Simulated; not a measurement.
Crystal: TaN.

```
Ta N
1.0
     0.00000    2.49114    2.49114
     2.49114    0.00000    2.49114
     2.49114    2.49114    0.00000
Ta N
1 1
Direct
  0.00000 0.00000 0.00000
  0.25000 0.25000 0.25000
```

The cell comes from a database or a generator and needn't be the stable form of this composition.

Program: an electronic-structure code. Alike in all runs: potentials or basis built-in PAW; no spin polarisation; cell as given; k mesh 5 × 5 × 5; smearing fermi-dirac 0.05 eV; the mesh is coarse, so values aren't converged.

Order these runs on this cell by their pressure, lowest first.
A. level LDA; cutoff (eV) 420; points for each segment of the path 14
B. level PBE0; cutoff (eV) 420
C. level r2SCAN; cutoff (eV) 500; points for each segment of the path 14

A (-34.9 GPa), B (-31.7 GPa), C (-29.7 GPa).

Caveats: all runs use coarse meshes; the pressure on the cell as given is tens of GPa; the PAW data sets come from PBE, with cores solved anew for the run's functional, which leaves a small shift of forces and pressure; the thresholds are loose for stress (some runs).

Wall-clock times with 2 atoms in the input: LDA band structure, 1.9 s; r2SCAN band structure, 3.2 s; PBE0 single point, 11 s. They ran on 2 threads of Intel Xeon Platinum 8375C (Ice Lake). The times give a sense of scale, and aren't a controlled comparison. The hosts were shared, so the times are rough. The program was a development build.
